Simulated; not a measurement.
## Mg started in the widest void in cubic perovskite BaZrO3, 41 atoms, charge +1

All numbers come from an electronic-structure code (PAW, plane waves, no spin–orbit coupling) at the single k point (¼, ¼, ¼) without its symmetry partners. The atoms were relaxed with PBEsol in a fixed cell; other functionals are single points on those atoms unless said otherwise. The valence top and gap of the host come from its small cell on a dense mesh, with the band extrema sought between the mesh points, lined up by the mean potential, PBEsol gap 3.17 eV, r²SCAN gap 3.78 eV. The charge correction uses an assumed dielectric constant of 40.

Cell: a = 8.362 Å, b = 8.362 Å, c = 8.362 Å, α = 90.00°, β = 90.00°, γ = 90.00°.

Nearest atoms after relaxation, from the placed atom (for vacancies from the middle of the vacant sites): O at 1.97 Å, O at 1.97 Å, O at 1.97 Å, O at 1.97 Å, Ba at 2.57 Å, Ba at 2.58 Å, Zr at 2.99 Å, Zr at 2.99 Å.

Chemical potentials μ are those of reference phases of the elements at zero temperature by the same functional (the usual solids, diamond for C, grey Sn, and the molecules H2, N2, O2, F2, Cl2, Br2 and S8).

```
functional  E(defect) − E(host) − Σ nμ + q·E_VBM (eV)  monopole (eV)  alignment (eV)  formation energy at E_F = VBM (eV)  moment (μB)              wall time, shared host
    PBEsol                                       0.92           0.06            0.05                                1.03          1.0  6.2 s on NVIDIA GB200 (relaxation)
```

**Question.** Estimate the formation energy and moment that r²SCAN gives on these atoms.

**Answer.** 1.33 eV at E_F = VBM (1.21 eV before the monopole term 0.06 eV and the alignment 0.06 eV), moment 1.0 μB.

**Question.** How does the monopole term follow by hand for this cubic cell?

**Answer.** q²·α·e²/(4πε₀)/(2εL) with the Madelung constant α = 2.837 and e²/4πε₀ = 14.40 eV·Å: 1 × 2.837 × 14.40 / (2 × 40 × 8.362) = 0.06 eV.

r²SCAN one-electron levels near the gap (the ten most localised at most), from the host's valence top, not corrected for the charge's images:

```csv
level (eV),spin,filling,atoms sharing it,element of the atom with most weight
-0.23,up,1.00,12.9,spread
-0.23,down,1.00,13.0,spread
-0.10,up,1.00,22.1,spread
-0.10,down,1.00,22.1,spread
-0.04,up,1.00,21.1,spread
-0.04,down,1.00,21.1,spread
0.00,up,1.00,21.6,spread
0.00,down,1.00,21.6,spread
0.02,down,1.00,20.7,spread
0.02,up,1.00,20.8,spread
```

The charge may sit partly in a band of the host, at the cell's one k point and not at the band edge; then the formation energy is too high and the charge correction doesn't apply as it stands.

All elements are taken at their own reference at once; growth conditions shift these energies, within the limits that competing phases set.

The ideal cubic host may itself distort, and that gain is in these energies.

One k point and a cell of this size can leave errors of several tenths of an eV in such numbers.
